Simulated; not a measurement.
## N started in the widest void in cubic perovskite SrZrO3, 41 atoms, charge 0

All numbers come from an electronic-structure code (PAW, plane waves, no spin–orbit coupling) at the single k point (¼, ¼, ¼) without its symmetry partners. The atoms were relaxed with PBEsol in a fixed cell; other functionals are single points on those atoms unless said otherwise. The valence top and gap of the host come from its small cell on a dense mesh, with the band extrema sought between the mesh points, lined up by the mean potential, PBEsol gap 3.31 eV, HSE06 gap 4.90 eV.

Cell: a = 8.260 Å, b = 8.260 Å, c = 8.260 Å, α = 90.00°, β = 90.00°, γ = 90.00°.

Nearest atoms after relaxation, from the placed atom (for vacancies from the middle of the vacant sites): O at 1.35 Å, Zr at 2.20 Å, Zr at 2.20 Å, Sr at 2.57 Å, O at 2.64 Å, O at 2.72 Å, Sr at 2.77 Å, O at 2.81 Å.

Chemical potentials μ are those of reference phases of the elements at zero temperature by the same functional (the usual solids, diamond for C, grey Sn, and the molecules H2, N2, O2, F2, Cl2, Br2 and S8).

| functional | E(defect) − E(host) − Σ nμ + q·E_VBM (eV) | monopole (eV) | alignment (eV) | formation energy at E_F = VBM (eV) | moment (μB) | wall time, shared host |
| --- | --- | --- | --- | --- | --- | --- |
| PBEsol | 1.61 | 0.00 | 0.00 | 1.61 | 1.0 | 3.6 min on 8 threads of Neoverse-V2 (relaxation) |
| HSE06 | 2.32 | 0.00 | 0.00 | 2.32 | 1.0 | 3.7 min on 8 threads of Neoverse-V2 |

HSE06 one-electron levels near the gap (the ten most localised at most), from the host's valence top:

```csv
level (eV),spin,filling,atoms sharing it,element of the atom with most weight
-0.28,down,1.00,9.6,O
-0.22,up,1.00,4.9,N
0.27,up,1.00,6.5,N
0.50,down,1.00,5.6,N
3.25,down,0.00,2.9,N
```

All elements are taken at their own reference at once; growth conditions shift these energies, within the limits that competing phases set.

The ideal cubic host may itself distort, and that gain is in these energies.

One k point and a cell of this size can leave errors of several tenths of an eV in such numbers.
